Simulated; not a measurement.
## KMgF3: a bulk modulus from differences

The cell was reached from a generator's guess, though it ends in a space group that the part of the Crystallography Open Database at hand lists for this formula.

Computed with DFT PBE, scalar-relativistic, plane waves, PAW. Cutoff 420 eV, Γ-centred 6×6×6 mesh (5-atom cell), Gaussian smearing of 0.02 eV, no spin polarisation.

```xyz
5
Lattice="4.0552 0.0000 0.0000 0.0000 4.0552 0.0000 0.0000 0.0000 4.0552" Properties=species:S:1:pos:R:3 pbc="T T T"
K     2.0276    2.0276    2.0276
Mg    0.0000    0.0000    0.0000
F     2.0276    0.0000    0.0000
F     0.0000    2.0276    0.0000
F     0.0000    0.0000    2.0276
```

The cell was set to several volumes, with shape and atoms relaxed at each where symmetry leaves them free. Pressure is positive in compression, and energies count from the lowest row.

```
row  V (Å³/atom)  P (GPa)  ΔE (meV/atom)  gap on mesh (eV)
  1       11.736    11.17           49.5              7.94
  2       12.137        ?              ?                 ?
  3       12.537     4.64           10.9              7.41
  4       12.937     2.11            2.6              7.18
  5       13.337    -0.04            0.0              6.96
  6       13.737    -1.87            2.5              6.75
  7       14.137    -3.43            9.1              6.55
  8       14.671    -5.14           23.6              6.31
```

Question: Find B = −V·ΔP/ΔV from rows 4 and 6 and from rows 1 and 3, and from the two its slope B′ and its value B0 at zero pressure.

Answer: Rows 4 and 6 give −(12.937 + 13.737)/2 × (-1.87 − (2.11))/(13.737 − 12.937) = 66.4 GPa at a mean pressure of 0.12 GPa. Rows 1 and 3 give −(11.736 + 12.537)/2 × (4.64 − (11.17))/(12.537 − 11.736) = 98.9 GPa at a mean pressure of 7.90 GPa. So B′ = (98.9 − 66.4)/(7.90 − (0.12)) = 4.18 and B0 = 66.4 − 4.18 × (0.12) = 65.9 GPa. A third-order Birch–Murnaghan fit to all the energies gives B0 = 66.3 GPa and B′ = 4.4.

Question: Estimate the pressure and energy of row 2.

Answer: From row 5, V0 = 13.337 × (1 + (-0.04)/65.9) = 13.329 Å³/atom. Murnaghan's form P = (B0/B′)·[(V0/V)^B′ − 1] gives (65.9/4.18) × [(13.329/12.137)^4.18 − 1] = 7.56 GPa; the computed pressure is 7.63 GPa, so the estimate is off by -0.07 GPa. The work of compression from row 3, with the mean of the two pressures, gives ΔE = 10.9 + (7.56 + 4.64)/2 × (12.537 − 12.137)/160.2 × 1000 = 26.1 meV/atom (1 eV/Å³ = 160.2 GPa); the computed value is 26.1 meV/atom.

Question: Fit the gap against pressure through the other rows and estimate it at the computed pressure of row 2.

Answer: Over the 7 rows the mean pressure is 1.0629 GPa and the mean gap is 7.014 eV. The sums of products of deviations are S_xx = 184.5 and S_xy = 18.23, so the slope is 18.23/184.5 = 0.09881 (r = 0.99, rms misfit 0.06 eV). At 7.63 GPa the line gives 7.014 + (0.09881) × (7.63 − 1.0629) = 7.66 eV. The computed value is 7.67 eV, so the line is off by -0.01 eV, less than the largest miss among the fitted rows (0.09 eV).

Kohn–Sham gaps at this level usually fall short of measured ones. All volumes keep the k mesh of the relaxed cell. A later test with randomly moved atoms came back to the same energy, though modes that don't fit the test's cell weren't probed.

Time and hardware: 9 of the runs behind this (inputs of 5 atoms; 1 unconverged or failed) lasted 3.3 to 69 s of wall time each (median 3.8 s), on one thread of Arm Neoverse N1. For example: PBE single point (7 runs), 3.3 to 5 s each; PBE cell relaxation, 13 s. Launch command: `dft run input.yaml --threads 1 --pin off --max-ram 2560MiB --backend cpu --events-out ev --progress --plain --runs-dir out`. Each time covers all that its run computed. The hosts were shared with other jobs. The program was a development build.
